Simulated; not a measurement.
Method: DFT PBE, scalar-relativistic, plane waves, PAW. Settings: cutoff 420 eV, Γ-centred meshes spaced at most about 0.3 Å⁻¹, and about 0.25 Å⁻¹ or finer for metals (2π included), Gaussian smearing. No spin polarisation.

All energies are static (0 K, no zero-point motion).

Compare these two cells of Sr5AlO2, each relaxed at this level.

A.

```cif
data_structure
_symmetry_space_group_name_H-M 'Cmmm'
_symmetry_Int_Tables_number 65
_cell_length_a 5.2155
_cell_length_b 15.6883
_cell_length_c 5.3575
_cell_angle_alpha 90.000
_cell_angle_beta 90.000
_cell_angle_gamma 90.000
_cell_volume 438.36
loop_
_atom_site_label
_atom_site_type_symbol
_atom_site_symmetry_multiplicity
_atom_site_Wyckoff_symbol
_atom_site_fract_x
_atom_site_fract_y
_atom_site_fract_z
_atom_site_occupancy
Sr1 Sr 4 j 0.50000 0.66896 0.50000 1
Sr2 Sr 4 i 0.00000 0.64528 0.00000 1
Sr3 Sr 2 c 0.50000 0.00000 0.50000 1
Al1 Al 2 a 0.00000 0.00000 0.00000 1
O1 O 4 j 0.50000 0.83553 0.50000 1
```

B.

```cif
data_structure
_symmetry_space_group_name_H-M 'I4/m'
_symmetry_Int_Tables_number 87
_cell_length_a 9.7528
_cell_length_b 9.7528
_cell_length_c 6.4562
_cell_angle_alpha 90.000
_cell_angle_beta 90.000
_cell_angle_gamma 90.000
_cell_volume 614.09
loop_
_atom_site_label
_atom_site_type_symbol
_atom_site_symmetry_multiplicity
_atom_site_Wyckoff_symbol
_atom_site_fract_x
_atom_site_fract_y
_atom_site_fract_z
_atom_site_occupancy
Sr1 Sr 8 h 0.16248 0.42377 0.50000 1
Sr2 Sr 2 b 0.00000 0.00000 0.50000 1
Al1 Al 2 a 0.00000 0.00000 0.00000 1
O1 O 4 d 0.00000 0.50000 0.25000 1
```

Task: Which form is favoured at zero pressure, and by what margin per atom?

Result: A is lower, by 28 meV/atom. A has space group Cmmm (No. 65), 27.4 Å³/atom and no gap on its mesh; B has space group I4/m (No. 87), 38.4 Å³/atom and no gap. Counting Al or Sr atoms around O (for each partner element, those within 1.25 times its shortest distance or 1.15 times the sum of covalent radii, where it is the nearest in units of that sum or under 1.3), A has O 6 and B has O 4. The denser one is the lower, and pressure would at first widen the difference. Both come from invented guesses.

The k mesh leaves some 4 meV/atom of noise in the energy of each metallic cell. In Cmmm, I4/m an odd number of electrons in the primitive cell allows no gap without spin; a larger cell or a magnetic state could open one. A magnetic state wasn't ruled out in cells without spin, among them Cmmm, I4/m. Cells relaxed within their symmetry can be saddle points.
